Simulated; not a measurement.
Al₄Sb₃P, ordered on the zincblende lattice (Pmm2) with 8 atoms a cell at its r2SCAN geometry, run in a plane-wave code at 2 levels of theory. (Calculated; non-magnetic; the phase may be known or hypothetical.)

The PBE+SOC input:
```yaml
crystal:
  lattice:
    - [4.241054878, 0.0, 0.0]
    - [0.0, 8.4977506998, 0.0]
    - [0.0, 0.0, 5.9828081499]
  atoms:
    - { symbol: P, position: [0.0, 0.0, -0.0004528675] }
    - { symbol: Al, position: [0.5, 0.0, 0.787658375] }
    - { symbol: Sb, position: [0.5, 0.7619661236, 0.5005020616] }
    - { symbol: Al, position: [0.0, 0.7713248687, 0.2359946069] }
    - { symbol: Sb, position: [0.0, 0.5, 0.0020304708] }
    - { symbol: Al, position: [0.5, 0.5, 0.7377706846] }
    - { symbol: Sb, position: [0.5, 0.2380338764, 0.5005020616] }
    - { symbol: Al, position: [0.0, 0.2286751313, 0.2359946069] }
kpoints:
  mp_grid: { grid: [6, 4, 4] }
  band_path:
    path:
      - [0.0, 0.0, 0.0]
      - [0.5, 0.0, 0.0]
      - [0.5, 0.5, 0.0]
      - [0.0, 0.5, 0.0]
      - [0.0, 0.0, 0.5]
      - [0.5, 0.0, 0.5]
      - [0.5, 0.5, 0.5]
      - [0.0, 0.5, 0.5]
    npoints: 1
hamiltonian:
  xc: pbe
scf:
  occupations: { method: fermi_dirac, width: 0.02 }
  n_extra_bands: 12
magnetization:
  noncollinear: true
  spin_orbit: true
output:
  forces: true
  stress: true
  eigenvalues: true
```

Main results, then, where recorded, the levels near the gap in eV from the Fermi energy (columns number the bands from 0), one row a point of the path (Γ, X, S, Y, Z, U, R, T):
```
Crystal: 8 atoms, lattice volume = 215.617 Å³
Symmetry: 4 space group operations + 4 with time reversal
Magnetic group: BNS 25.58 (UNI 156)
```
```
Basis set: ecut = 420 eV, 4209 PW (Γ)
k-points: 36 of 96 (time reversal used)
SCF converged after 8 iterations
Free energy (F): -22368.348133 eV
Fermi energy:    6.568906 eV
--- Forces (eV/Å), atoms counted from 1 ---
  atom   1  P       0.00000      0.00000    -0.03286
  atom   2  Al      0.00000      0.00000      0.07172
  atom   3  Sb      0.00000      0.00599      0.00008
  atom   4  Al      0.00000      0.02500    -0.02847
  atom   5  Sb      0.00000      0.00000      0.02793
  atom   6  Al      0.00000      0.00000    -0.00998
  atom   7  Sb      0.00000    -0.00599      0.00008
  atom   8  Al      0.00000    -0.02500    -0.02847
--- Stress (GPa, compression-positive) ---
        1.226651       0.000000       0.000000
        0.000000       1.212774       0.000000
        0.000000       0.000000       1.216586
  P = ⅓ Tr σ = 1.2187 GPa (12.187 kbar)
```
```tsv
band_56	band_57	band_58	band_59	band_60	band_61	band_62	band_63	band_64	band_65	band_66	band_67
-0.973	-0.973	-0.496	-0.496	-0.294	-0.294	0.291	0.291	0.877	0.877	1.343	1.343
-2.560	-2.560	-1.805	-1.805	-1.232	-1.232	0.464	0.464	0.843	0.843	0.993	0.993
-2.629	-2.629	-2.520	-2.520	-2.277	-2.277	1.473	1.473	1.807	1.807	1.867	1.867
-1.567	-1.567	-0.981	-0.981	-0.354	-0.354	0.631	0.631	1.532	1.532	2.133	2.133
-1.462	-1.462	-1.208	-1.208	-1.026	-1.026	0.546	0.546	1.214	1.214	1.269	1.269
-1.620	-1.620	-1.459	-1.459	-1.066	-1.066	0.740	0.740	1.137	1.137	3.049	3.049
-2.267	-2.267	-2.077	-2.077	-1.914	-1.914	2.266	2.266	2.337	2.337	2.398	2.398
-1.428	-1.428	-1.318	-1.318	-1.299	-1.299	1.147	1.147	1.995	1.995	2.039	2.039
```

PBE+SOC gives a direct gap of 0.59 eV at Γ.

HSE06. Against the first input these blocks differ (the band path and keys that only write files left aside):
```yaml
kpoints:
  mp_grid: { grid: [4, 2, 4] }
hamiltonian:
  xc: hse06
scf:
  occupations: { method: fixed }
  n_extra_bands: 6
```
(magnetization left out)

```
Basis set: ecut = 420 eV, 4209 PW (Γ)
k-points: 18 of 32 (time reversal used)
Exchange kernel: α = 0.2500, screened, ω = 0.2079 Å⁻¹, Wigner–Seitz truncation, v(0) = 1041.8042 eV·Å³, q-mesh 4×2×4
hybrid outer 1: dexx = +1.682e-2 eV, tail = 7.05e-5 eV
hybrid outer 2: dexx = +9.840e-7 eV, tail = 1.01e-8 eV, Δε = 9.17e-4 eV, ΔF = 4.71e-3 eV/Å
hybrid SCF converged: 2 outer / 13 inner (+5 warm-up)
Free energy (F): -22376.425290 eV
Fermi energy:    5.842752 eV
--- Forces (eV/Å), atoms counted from 1 ---
  atom   1  P       0.00000      0.00000      0.00973
  atom   2  Al      0.00000      0.00000    -0.02023
  atom   3  Sb      0.00000    -0.01916      0.00148
  atom   4  Al      0.00000    -0.02052      0.00832
  atom   5  Sb      0.00000      0.00000    -0.01627
  atom   6  Al      0.00000      0.00000      0.00722
  atom   7  Sb      0.00000      0.01916      0.00148
  atom   8  Al      0.00000      0.02052      0.00832
--- Stress (GPa, compression-positive) ---
        0.039176       0.000000       0.000000
        0.000000       0.075656       0.000000
        0.000000       0.000000      -0.535886
  P = ⅓ Tr σ = -0.1404 GPa (-1.404 kbar)
```
```tsv
band_28	band_29	band_30	band_31	band_32	band_33
-0.357	-0.264	-0.053	1.239	1.831	2.447
-2.479	-1.571	-0.937	1.368	1.761	1.927
-2.448	-2.356	-2.091	2.446	2.822	2.828
-1.251	-0.687	0.000	1.598	2.498	3.248
-1.054	-1.031	-0.809	1.542	2.248	2.266
-1.254	-1.219	-0.834	1.747	2.181	4.147
-2.077	-1.856	-1.663	3.365	3.427	3.461
-1.207	-1.091	-1.057	2.157	3.052	3.075
```

With HSE06 the valence top lies at Y and the conduction bottom at Γ, 1.24 eV higher; the smallest vertical gap, at Γ, is 1.29 eV. The mean stress is close to zero (-0.1 GPa). The stress of a hybrid is loosely converged here.

Small level splittings and stresses of the hybrids carry the error of their coarser meshes.

Totals of different functionals, or with and without spin-orbit coupling, can't be compared.

Only the levels marked +SOC include spin-orbit coupling.

The meshes of the hybrids are coarse, so their gaps aren't converged to the digits shown.

Time and hardware: 5 timed runs behind this (inputs of 8 atoms) took 18 s to 2.5 min of wall time each (median 70 s), on 4 threads of Arm Neoverse V2. Of these: PBE band structure, 18 s; PBE relaxation, 53 s; r2SCAN relaxation, 81 s; HSE06 single point, 2.5 min. Launch command: `dft run input.yaml --threads 4 --pin off --max-ram 6451MiB --backend cpu --events-out ev --progress --plain --runs-dir out`. This isn't a like-for-like benchmark. The hosts were shared, and the program was a development build.
